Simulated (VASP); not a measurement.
Wanted: the native input for a VASP 6.6.1 run.

```yaml
Task: single point
Functional: optB86b-vdW
Potentials_or_basis: VASP PAW PBE potentials, release 64 (O, C, Cl, H)
Cutoff: 400 eV
k_mesh: 1 × 1 × 1
Occupations: gaussian, width 0.01 eV
Spin: no spin polarisation
Further_INCAR_settings: ALGO = Normal; EDIFF = 1e-06; NBANDS = 28; ISYM = 0
```

The structure of OC3ClH7 lies in POSCAR:

```
H7C3ClO                                 
1.0
   15.1893732381      0.0000000000      0.0000000000
    0.0000000000     15.6893732381      0.0000000000
    0.0000000000      0.0000000000     16.1893732381
  O               C               Cl              H             
     1     3     1     7
Selective dynamics
Direct
     0.5646973735000032    0.6235944533000009    0.5528893091999976   F   F   F
     0.5546889201059428    0.5520309513521071    0.4989911428645130   T   T   T
     0.4740696593488621    0.4980520897367299    0.5204663105589873   T   T   T
     0.4681827147223500    0.4192145129417857    0.4663769727618520   T   T   T
     0.3721814391908759    0.3565574911293110    0.4891907142427473   T   T   T
     0.5120936296865722    0.6587455212833198    0.5482471309599912   T   T   T
     0.6153691892058428    0.5144989022177571    0.5067049120024490   T   T   T
     0.5516403067209841    0.5728775359054341    0.4337011253708735   T   T   T
     0.4139607955162871    0.5366149399245521    0.5125369624175796   T   T   T
     0.4776527003228587    0.4796495727874601    0.5859709211798699   T   T   T
     0.4638912046324695    0.4357186460514103    0.4005996382724356   T   T   T
     0.5250459872258778    0.3771000384460817    0.4756496222789706   T   T   T
```

One way to write it, as run:

INCAR

```
SYSTEM = H7C3ClO
PREC = Accurate
ENCUT = 400
EDIFF = 1E-6
ISMEAR = 0
SIGMA = 0.01
LREAL = .False.
LASPH = .True.
NELM = 60
ALGO = Normal
ISIF = 2
LWAVE = .False.
LCHARG = .False.
GGA = MK
LUSE_VDW = .True.
AGGAC = 0.0
PARAM1 = 0.1234
PARAM2 = 1.0
NBANDS = 28
ISYM = 0
```

KPOINTS

```
Automatic mesh
0
Gamma
  1 1 1
  0 0 0
```

Potentials or basis: VASP PAW PBE potentials, release 64 (O, C, Cl, H).

Run with:

```sh
$ cat potpaw_PBE.64/O/POTCAR potpaw_PBE.64/C/POTCAR potpaw_PBE.64/Cl/POTCAR potpaw_PBE.64/H/POTCAR > POTCAR
$ mpirun -np 4 vasp_gam > vasp.out
```

Results of the run:

| Quantity | Value |
| --- | --- |
| Largest force | 0.099 eV/Å |
| Gap between the frontier levels | 5.44 eV |

Caveat: the PAW data sets were made with another functional, which shifts forces and pressure a little.

It took 13 min on 4 MPI ranks on Intel(R) Xeon(R) 6975P-C (Granite Rapids), on a shared host, peak memory 1.9 GiB a rank.
